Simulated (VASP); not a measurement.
Set up this calculation in VASP 6.6.1, as the native input.

- Task: relaxation of cell and atoms
- Functional: PBE
- Potentials or basis: VASP PAW PBE potentials, release 64 (Ca_sv, S)
- Cutoff: 600 eV
- k mesh: 6 × 6 × 6
- Occupations: gaussian, width 0.05 eV
- Spin: no spin polarisation
- Further INCAR settings: ALGO = Fast; EDIFF = 1e-06; IBRION = 2; EDIFFG = -0.01; NSW = 60; ISIF = 3

The structure of CaS lies in POSCAR:

```
CaS
1.0
    0.0000000000      3.7191550700      3.7191550700
    3.7191550700      0.0000000000      3.7191550700
    3.7191550700      3.7191550700      0.0000000000
Ca S
2 2
Direct
    0.2500000000      0.2500000000      0.2500000000
    0.0000000000      0.0000000000      0.0000000000
    0.7500000000      0.7500000000      0.7500000000
    0.5000000000      0.5000000000      0.5000000000
```

The cell was built by a generator and needn't be a form met in nature.

The input as run:

INCAR

```
  PREC = Accurate
  ENCUT = 600
  EDIFF = 1E-6
  ISMEAR = 0
  SIGMA = 0.05
  LREAL = False
  LASPH = True
  NELM = 60
  ALGO = Fast
  ISIF = 3
  LWAVE = False
  LCHARG = False
  GGA = PE
  IBRION = 2
  NSW = 60
  EDIFFG = -0.01
```

KPOINTS

```
Automatic mesh
0
Gamma
  6 6 6
```

Potentials or basis: VASP PAW PBE potentials, release 64 (Ca_sv, S).

Launch:

```sh
$ cat potpaw_PBE.64/Ca_sv/POTCAR potpaw_PBE.64/S/POTCAR > POTCAR
$ mpirun -np 1 vasp_std > vasp.out
```

It gave:

```json
{
  "Relaxed volume": "21.50 Å³/atom",
  "Relaxed cell": "a = 4.955 Å, b = 4.955 Å, c = 4.955 Å, α = 60.00°, β = 60.00°, γ = 60.00°",
  "Space group after relaxing (to 0.05 Å)": "Fd-3m (No. 227)",
  "Energy gained by relaxing": "91.7 meV/atom",
  "Ionic steps": "6",
  "Pressure after relaxing": "0.0 GPa",
  "Band gap on the k mesh": "0.74 eV, indirect (least direct gap 1.36 eV)"
}
```

Caveat: the volume moved by over 15 % at a fixed basis, so the end points are rough.

Wall time 2.1 min on 1 thread of Intel(R) Xeon(R) 6975P-C (Granite Rapids), with other jobs on the host, peak memory 0.28 GiB.
